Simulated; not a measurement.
Here is an unrelaxed guess for Hg2SO.

```xyz
4
Lattice="1.8498 1.0680 6.3541 -1.8498 1.0680 6.3541 0.0000 -2.1359 6.3541" Properties=species:S:1:pos:R:3 pbc="T T T"
Hg    0.0000    0.0000    2.4735
Hg    0.0000    0.0000   11.4609
S     0.0000    0.0000    0.0000
O     0.0000    0.0000    9.3754
```

The calculation used DFT PBE, scalar-relativistic, plane waves, PAW. Settings: cutoff 420 eV, Γ-centred mesh 6×6×6 on the computed 4-atom cell, Gaussian smearing of 0.10 eV; no spin polarisation.

Energies over the elements count from the elements' standard structures at the same level (O₂ as a molecule), with no fitted energy shifts. The references include crystalline Hg.

**Question.** How far from equilibrium is it?

**Answer.** The pressure is 16.0 GPa (the mean over three directions, positive in compression), the largest force is 1.17 eV/Å, and the energy is +0.06 eV/atom against the elements. The shortest distance is 2.09 Å.

**Question.** Is it a good guess?

**Answer.** A fair one: relaxing gains about 0.17 eV/atom (the start's value is from the coarse mesh, so the gain is rough) in 10 ionic steps and ends at −0.11 eV/atom on the finer mesh. The symmetry stays R3m (No. 160). The volume per atom grows by 19.3 %, from 18.8 to 22.5 Å³. The shortest distance goes from 2.09 Å (Hg–O) to 2.24 Å (Hg–O). Conventional cell: a = 3.972 Å, c = 19.730 Å. Hg on its first site is surrounded by 3 O at 2.39 Å and 1 S at 2.55 Å; around S lie 4 Hg at 2.55 Å; O has 1 Hg at 2.24 Å and 3 Hg at 2.39 Å; 1 more site not described.

The last run used a 12×12×12 mesh for its 4-atom cell and Gaussian smearing of 0.10 eV. Spin–orbit coupling, which can matter for Hg, is left out. The reference form of S is held partly by dispersion forces, which this level lacks. The relaxation can't lower the symmetry of the start, and the grade says only how near the guess is to its own end. A structure relaxed within its symmetry needn't be a true minimum.

Wall time of the runs with 4 atoms in the input, where recorded: PBE single point, 9.1 s; PBE cell relaxation (2 runs), 1.7 to 3.2 min each. They ran on one thread of Intel Xeon at 2.5 GHz (Skylake/Cascade Lake). Launch command: `dft run input.yaml --threads 1 --pin off --max-ram 2560MiB --backend cpu --events-out ev --progress --plain --runs-dir out`. Each time covers all that its run computed. The hosts were shared, so the times are rough. The program was a development build.
